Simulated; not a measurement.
Sn₃PbO₄ (I4mm) at 2 levels of theory

One geometry, relaxed with PBE; plane waves with PAW potentials, scalar-relativistic unless the row names spin-orbit coupling. No spin polarisation but for the spin–orbit row. Gaps are the least over mesh and band path; pressure is positive in compression.

Space group I4mm (No. 107). a = 5.525 Å, b = 5.525 Å, c = 10.379 Å, α = 90.00°, β = 90.00°, γ = 90.00°
```
atom  site  symmetry       x       y       z
  Sn    2a       4mm  0.0000  0.0000  0.1420
  Sn    4b      2mm.  0.5000  0.0000  0.3597
  Pb    2a       4mm  0.5000  0.5000  0.1265
   O    8c       ..m  0.7544  0.2456  0.2530
```

| level | cutoff (eV) | k mesh | gap (eV) | pressure (GPa) |
| --- | --- | --- | --- | --- |
| PBE | 420 | 8×8×8 | 0.74 | 0.0 |

Problem. What comes out on the same cell with PBE with spin-orbit coupling?

Solution.
| level | cutoff (eV) | k mesh | gap (eV) | pressure (GPa) |
| --- | --- | --- | --- | --- |
| PBE with spin-orbit coupling | 420 | 8×8×8 | 0.57 | 0.0 |

Spin-orbit coupling matters for the bands of heavy elements and enters only rows that name it. The cell holds layers, chains or molecules and no dispersion correction was added, so their binding is poorly described.

The cell was found from a structure generator's guess, not taken from experiment.

Wall time of the runs with 8 atoms in the input, where recorded: PBE cell relaxation, 9.1 min; PBE single point, 9.9 min; PBE single point with spin-orbit coupling, 16 min. They ran on one thread of Intel Xeon at 2.5 GHz (Skylake/Cascade Lake). The times give a sense of scale, and aren't a controlled comparison. The hosts were shared, so the times are rough. The program was a development build.
